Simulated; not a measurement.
## Cu-65 nuclear quadrupole resonance in CuS

Cell: a structure deposited in the COD, its atoms then relaxed with PBE in this cell.

```yaml
crystal:
  lattice:
    - [1.88150, -3.28400, 0.00000]
    - [1.88150, 3.28400, 0.00000]
    - [0.00000, 0.00000, 16.22500]
  atoms:
    - { symbol: Cu, position: [0.60637, 0.39363, 0.75000] }
    - { symbol: Cu, position: [0.39363, 0.60637, 0.25000] }
    - { symbol: Cu, position: [0.65697, 0.34303, 0.10821] }
    - { symbol: Cu, position: [0.34303, 0.65697, 0.60821] }
    - { symbol: Cu, position: [0.34303, 0.65697, 0.89179] }
    - { symbol: Cu, position: [0.65697, 0.34303, 0.39179] }
    - { symbol: S, position: [0.72446, 0.27554, 0.25000] }
    - { symbol: S, position: [0.27554, 0.72446, 0.75000] }
    - { symbol: S, position: [0.99186, 0.00814, 0.06498] }
    - { symbol: S, position: [0.00814, 0.99186, 0.56498] }
    - { symbol: S, position: [0.00814, 0.99186, 0.93502] }
    - { symbol: S, position: [0.99186, 0.00814, 0.43502] }
```

Atoms are numbered from 1 in the order listed; like atoms form one site, named after its first atom.

Computed with an electronic-structure code: DFT, LDA, plane waves and PAW, scalar-relativistic, collinear spin, 420 eV cutoff, Γ-centred 14×14×3 k-points, Fermi–Dirac smearing 0.05 eV. Start moments as typed (μB): 1 on each Cu, none on the rest.

Cu-65: I = 3/2, Q = -204.0 mb (year-2017 value). Static lattice, zero field.

Question: At which frequencies do the Cu-65 NQR lines lie?

Answer: For I = 3/2 there is one line, ν = (|C_Q|/2)(1 + η²/3)^½.

```json
{"site": "Cu1", "atoms": "1, 2", "V_zz (10²¹ V/m²)": "4.12", "C_Q (MHz)": "-20.3", "η": "0.21", "line frequencies (MHz)": "10.2"}
{"site": "Cu3", "atoms": "3, 4, 5, 6", "V_zz (10²¹ V/m²)": "0.73", "C_Q (MHz)": "-3.58", "η": "0.39", "line frequencies (MHz)": "1.84"}
```

Question: And for Cu-63 (I = 3/2, Q = -220.0 mb) on Cu1?

Answer: C_Q scales with Q to -21.9 MHz, with lines at 11.0 MHz.

At Cu1 V_zz stands upright on the plane through its three neighbours (within 1°).

At this cell the LDA pressure is -6 GPa, so with LDA the cell would shrink if it were relaxed. With no gap above 0.1 eV, as in a metal, the gradients converge slowly in k; expect changes of a tenth or more on a denser mesh. The start moments die out, and the run ends without spin.

Run time: the run behind this (12 atoms in its input) took 77 s of wall time on 4 threads of Intel Xeon 6975P-C (Granite Rapids), with a peak memory of 2.6 GiB. Launch command: `dft run input.yaml --threads 4 --pin off --max-ram 8192MiB --backend cpu --events-out ev --progress --plain --runs-dir out`. The host was shared with other jobs. The program was a development build.
